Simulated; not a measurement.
## Notes on Hf6FeSb2

```yaml
crystal:
  lattice:
    - [3.88031, 6.72089, 0.00000]
    - [-3.88031, 6.72089, 0.00000]
    - [0.00000, 0.00000, 3.95851]
  atoms:
    - { symbol: Sb, position: [0.33330, 0.33340, 0.00000] }
    - { symbol: Sb, position: [0.66670, 0.66660, 0.00000] }
    - { symbol: Fe, position: [0.00000, 0.00000, 0.50000] }
    - { symbol: Hf, position: [0.59900, 0.40100, 0.50000] }
    - { symbol: Hf, position: [0.40100, 0.00000, 0.50000] }
    - { symbol: Hf, position: [0.00000, 0.59900, 0.50000] }
    - { symbol: Hf, position: [0.24000, 0.76000, 0.00000] }
    - { symbol: Hf, position: [0.76000, 0.00000, 0.00000] }
    - { symbol: Hf, position: [0.00000, 0.24000, 0.00000] }
```

Level: PBE, no spin polarisation; 420 eV; 5×5×9 Γ-centred mesh; fermi-dirac occupations (width 0.1 eV); the program, fixed geometry.

Metal or insulator?

It is a metal, with about 11 states/eV a cell as the mean within 0.25 eV of the Fermi level, mostly Hf d (68 %) and Fe d (23 %).

What do density and ELF say about some of the short contacts?

Fe–Hf at 2.72 Å: least valence density 0.30 e/Å³ and ELF 0.27 there. Sb–Hf at 3.01 Å: least valence density 0.23 e/Å³ and ELF 0.17 there. Hf–Hf at 3.36 Å: least valence density 0.16 e/Å³ and ELF 0.33 there. Both are smooth PAW fields, read partly inside the augmentation spheres.

Where is the largest force?

The largest is on Hf7 (and as large on other atoms): 0.81 eV/Å, components (-0.81, 0.00, 0.00). It makes 47° with the line to a nearest neighbour, Fe3 at 2.72 Å.

Is the cell too large or too small?

The pressure is -9.9 GPa (compression positive), so with the atoms held at these fractions the cell would first shrink; the forces are large, so a full relaxation may end otherwise. The principal stresses -14.0, -7.9, -7.9 GPa differ, so its shape would change too.

Origin: a known structure type with other elements, at an estimated volume, so it need not be a known compound. Caveats: no spin polarisation, so a magnetic state may lie lower.

The run behind this (9 atoms in its input) needed 3.7 min of wall time on one thread (processor not recorded). The program was a development build.
